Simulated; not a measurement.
Structure: Al3BSb4, ordered on the zincblende lattice (P-4m2) with 8 atoms a cell, at its r2SCAN minimum. The symmetry is P-4m2 (No. 115, tetragonal); conventional cell a = 4.184 Å, c = 12.112 Å, 26.51 Å³ an atom. Around B lie 4 Sb at 2.43 Å; around Sb lie 2 B at 2.43 Å and 2 Al at 2.64 Å; around Al lie 4 Sb at 2.63–2.64 Å; around Sb lie 4 Al at 2.63–2.64 Å; around Al lie 4 Sb at 2.64 Å.

```
B Sb Al
1.0
     4.18422    0.00000    0.00000
     0.00000    4.18422    0.00000
     0.00000    0.00000   12.11229
B Sb Al
1 4 3
Direct
  0.00000 0.00000 0.00000
  0.00000 0.50000 0.10208
  0.50000 0.00000 0.36764
  0.00000 0.50000 0.63236
  0.50000 0.00000 0.89792
  0.50000 0.50000 0.23553
  0.00000 0.00000 0.50000
  0.50000 0.50000 0.76447
```

4 runs of a plane-wave code on this cell differ in the functional (and in the settings that go with it). Levels are in eV from each run's valence top; v1 is the last filled band, c1 the first empty one.

Run A, mean stress +1.2 GPa (compression positive):

| point | v4 | v3 | v2 | v1 | c1 | c2 |
| --- | --- | --- | --- | --- | --- | --- |
| Γ | -1.31 | -0.19 | 0.00 | 0.00 | 0.23 | 0.71 |
| X | -1.23 | -0.93 | -0.88 | -0.84 | 0.37 | 1.35 |
| M | -2.74 | -2.67 | -2.67 | -2.50 | 0.97 | 0.97 |
| Z | -0.85 | -0.85 | -0.39 | -0.39 | 0.45 | 0.71 |
| R | -2.02 | -0.91 | -0.88 | -0.87 | 0.83 | 2.10 |
| A | -3.09 | -2.91 | -2.86 | -2.86 | 1.63 | 1.63 |

Run B, mean stress 0.0 GPa (compression positive):

| point | v4 | v3 | v2 | v1 | c1 | c2 |
| --- | --- | --- | --- | --- | --- | --- |
| Γ | -1.38 | -0.18 | 0.00 | 0.00 | 0.40 | 0.92 |
| X | -1.28 | -0.98 | -0.94 | -0.90 | 0.58 | 1.74 |
| M | -2.87 | -2.80 | -2.80 | -2.64 | 1.21 | 1.21 |
| Z | -0.89 | -0.89 | -0.41 | -0.41 | 0.59 | 0.92 |
| R | -2.06 | -0.96 | -0.94 | -0.92 | 1.02 | 2.48 |
| A | -3.24 | -3.05 | -3.00 | -3.00 | 1.90 | 1.90 |

Run C, mean stress -0.5 GPa (compression positive):

| point | v4 | v3 | v2 | v1 | c1 | c2 |
| --- | --- | --- | --- | --- | --- | --- |
| Γ | -1.46 | -0.14 | 0.00 | 0.00 | 1.44 | 1.96 |
| X | -1.31 | -1.05 | -0.99 | -0.95 | 1.61 | 2.66 |
| M | -3.02 | -2.93 | -2.93 | -2.78 | 2.15 | 2.15 |
| Z | -0.93 | -0.93 | -0.42 | -0.42 | 1.62 | 1.95 |
| R | -2.15 | -1.03 | -0.99 | -0.98 | 2.12 | 3.44 |
| A | -3.42 | -3.22 | -3.14 | -3.14 | 2.87 | 2.87 |

Run D, mean stress -0.4 GPa (compression positive):

| point | v4 | v3 | v2 | v1 | c1 | c2 |
| --- | --- | --- | --- | --- | --- | --- |
| Γ | -1.42 | -0.16 | 0.00 | 0.00 | 0.79 | 1.30 |
| X | -1.30 | -1.02 | -0.96 | -0.93 | 0.97 | 2.02 |
| M | -2.97 | -2.89 | -2.89 | -2.73 | 1.51 | 1.51 |
| Z | -0.91 | -0.91 | -0.41 | -0.41 | 0.97 | 1.30 |
| R | -2.12 | -1.00 | -0.96 | -0.95 | 1.46 | 2.79 |
| A | -3.35 | -3.16 | -3.09 | -3.09 | 2.21 | 2.21 |

Q: Match the runs to PBE, r2SCAN, HSE06, PBE0.

A: A is PBE, B is r2SCAN, C is PBE0, D is HSE06. In order of the gap: PBE 0.23, r2SCAN 0.40, HSE06 0.79, PBE0 1.44 eV. The stress vanishes for r2SCAN, which relaxed the cell.

No spin polarisation. The prototype was imposed, so other structures may be more stable.

Spin-orbit coupling is left out, which matters wherever the heavy atoms make up the band edges.

The program warns that its thresholds are loose for a hybrid's stress.

The meshes of the hybrids are coarse, so their gaps aren't converged to the digits shown.

Wall-clock times with 8 atoms in the input: r2SCAN single point, 12 s; PBE band structure, 18 s; PBE relaxation, 41 s; r2SCAN relaxation, 49 s; PBE0 single point, 2 min; HSE06 single point, 2 min. They ran on 4 threads of Arm Neoverse V1. Launch command: `dft run input.yaml --threads 4 --pin off --max-ram 6451MiB --backend cpu --events-out ev --progress --plain --runs-dir out`. Each time covers all that its run computed. The hosts were shared with other jobs. The program was a development build.
